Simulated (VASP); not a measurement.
# C₂NH₅: constrained RPA: how the levels kept from screening move one pair's Coulomb integrals

C₂NH₅, molecule in box, 8 atoms in the cell. PBE, constrained RPA for the effective Coulomb interaction; PAW potentials C_GW, N_GW, H_GW (PBE set).

Room added around the molecule (Å): 8; Target states: HOMO and LUMO; Empty bands asked for: 392; Cutoff of the response function (eV): 80.

## Input

INCAR.step1:
```
ALGO = Normal
EDIFF = 1E-7
ENCUT = 420
GGA = PE
ISMEAR = -1
LASPH = T
LCHARG = F
LWAVE = T
NELM = 150
PREC = Accurate
SIGMA = 0.02
```

INCAR.step2, as INCAR.step1 but for:
```
- NELM = 150
+ LOPTICS = T
+ NBANDS = 401
+ NELM = 40
+ NELMIN = 12
```

INCAR.step3:
```
ALGO = CRPA
ENCUT = 420
ENCUTGW = 80
GGA = PE
ISMEAR = -1
LASPH = T
LCHARG = F
LOCALIZED_BASIS = BLOCH
LWAVE = F
NBANDS = 404
NTARGET_STATES = 9 10
PREC = Accurate
PRECFOCK = Fast
SIGMA = 0.02
```

INCAR.step4, as INCAR.step3 but for:
```
+ NCRPA_BANDS = 9 10
```

INCAR.step5 to INCAR.step6 change the same tag again: NCRPA_BANDS = 8 9 10 11, 7 8 9 10 11 12.

KPOINTS:
```
k-points
0
Gamma
  1 1 1
```

POSCAR:
```
H5C2N
1.0
   10.9500000000      0.0000000000      0.0000000000
    0.0000000000     10.9300000000      0.0000000000
    0.0000000000      0.0000000000     10.8800000000
C N H
2 1 5
Direct
    0.4451826500      0.5730786800      0.4454779400
    0.5670091300      0.4529871900      0.5702389700
    0.5507808200      0.5332616600      0.4667003700
    0.3652831100      0.5496203100      0.5020404400
    0.4303607300      0.6339387000      0.3675735300
    0.4823881300      0.4351280900      0.6216727900
    0.6046803700      0.3660613000      0.5380606600
    0.6347168900      0.4926395200      0.6324264700
```

Commands (each step's output is kept before the next begins):
```
cat potpaw_PBE.64/C_GW/POTCAR potpaw_PBE.64/N_GW/POTCAR potpaw_PBE.64/H_GW/POTCAR > POTCAR
cp INCAR.step1 INCAR
mpirun -np 4 vasp_std > vasp.out
cp INCAR.step2 INCAR
mpirun -np 4 vasp_std > vasp.out
cp INCAR.step3 INCAR
mpirun -np 4 vasp_std > vasp.out
rm WFULL*.tmp
cp INCAR.step4 INCAR
mpirun -np 4 vasp_std > vasp.out
rm WFULL*.tmp
cp INCAR.step5 INCAR
mpirun -np 4 vasp_std > vasp.out
rm WFULL*.tmp
cp INCAR.step6 INCAR
mpirun -np 4 vasp_std > vasp.out
```

## Result

- Smallest screened Coulomb mean in the table (eV): 8.04
- Largest (eV): 8.16

The same integrals with different levels kept from screening:

| Transitions left out of the screening | Number of target states | Screened Coulomb mean (eV) | Screened exchange between states (eV) | Bare exchange between states (eV) |
|---|---|---|---|---|
| nothing | 2 | 8.04 | 0.34 | 0.46 |
| HOMO and LUMO (bands 9 to 10) | 2 | 8.04 | 0.38 | 0.46 |
| HOMO-1 to LUMO+1 (bands 8 to 11) | 2 | 8.14 | 0.38 | 0.46 |
| HOMO-2 to LUMO+2 (bands 7 to 12) | 2 | 8.16 | 0.38 | 0.46 |

Target levels:

| Band | Energy (eV) | Occupation |
|---|---|---|
| 9 | -5.68 | 1.00 |
| 10 | -1.31 | 0.00 |

VASP 6.6.1 took 233 s on 4 cores (Intel Xeon Platinum 8259CL @ 2.50GHz (Skylake/Cascade Lake)), a shared host.
